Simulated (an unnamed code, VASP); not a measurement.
**One calculation of CaSe, two programs**

POSCAR

```
CaSe
1.0
    0.0168897411      3.2795613712      3.2795613712
    3.2795613712      0.0168897411      3.2795613712
    3.2964511122      3.2964511122     -0.0000000001
Ca Se
1 1
Direct
    0.0010915054      0.0010915054     -0.0010915054
    0.2489084946      0.2489084946      0.2510915054
```

Contents of INCAR.step1:

```
SYSTEM = CaSe
PREC = Accurate ; ENCUT = 520
ISMEAR = 0 ; SIGMA = 0.01
LREAL = .FALSE. ; LASPH = .TRUE.
NELM = 100 ; NBANDS = 15
GGA = PE ; ALGO = Normal
EDIFF = 1E-4 ; LWAVE = .TRUE.
LCHARG = .FALSE.
```

INCAR.step2

```
SYSTEM = CaSe
PREC = Accurate ; ENCUT = 520
EDIFF = 1E-6 ; ISMEAR = 0
SIGMA = 0.01 ; LREAL = .FALSE.
LASPH = .TRUE. ; NELM = 100
ALGO = Normal ; ISIF = 2
LWAVE = .FALSE. ; LCHARG = .FALSE.
METAGGA = R2SCAN ; LMIXTAU = .TRUE.
NBANDS = 15 ; ISTART = 1
```

KPOINTS

```
Automatic mesh
0
G
  6 6 6
  0 0 0
```

Input for the unnamed code:

```yaml
crystal:
  lattice:
    - [0.0168897411, 3.2795613712, 3.2795613712]
    - [3.2795613712, 0.0168897411, 3.2795613712]
    - [3.2964511122, 3.2964511122, -1.0e-10]
  atoms:
    - { symbol: Ca, position: [0.0010915054, 0.0010915054, -0.0010915054] }
    - { symbol: Se, position: [0.2489084946, 0.2489084946, 0.2510915054] }
kpoints:
  mp_grid: { grid: [6, 6, 6] }
  band_path:
    path:
      - [0.0, 0.0, 0.0]
      - [-0.5, -0.5, 0.0]
      - [-0.375, -0.375, 0.25]
      - [-0.375, 0.0, 0.375]
      - [0.0, 0.0, 0.5]
      - [-0.5, -0.25, 0.25]
      - [-0.2625, 0.0, 0.2625]
    npoints: 1
hamiltonian:
  xc: r2scan
scf:
  occupations: { method: fixed }
  n_extra_bands: 4
output:
  forces: true
  stress: true
  eigenvalues: true
```

Change from the starting cell: shear_xy strain +1.0%.

Alike in both runs: task single point; functional r2SCAN; k mesh 6 × 6 × 6; no spin polarisation.

|  | VASP | unnamed code |
| --- | --- | --- |
| version | VASP 6.6.1 | unnamed code |
| potentials or method | VASP PAW PBE potentials, release 64 (Ca_sv, Se) | plane waves, PAW |
| plane-wave cutoff (eV) | 520 | 500 |
| occupations | gaussian, width 0.01 eV | fixed |
| valence electrons in the cell | 16 | 26 |

|  | VASP | unnamed code | unnamed code less VASP |
| --- | --- | --- | --- |
| gap on the k mesh at the Fermi level (eV) | 3.67 | 3.68 | +0.012 |
| pressure (GPa) | 0.2 | 0.0 | -0.18 |
| largest component of the traceless stress (GPa) | 0.11 | 0.11 | 0.000 |

The two sets of potentials don't hold the same shells in valence.

Caveats: the PAW data sets were made with another functional, which shifts forces and pressure a little (VASP). A k mesh can miss the band edges.
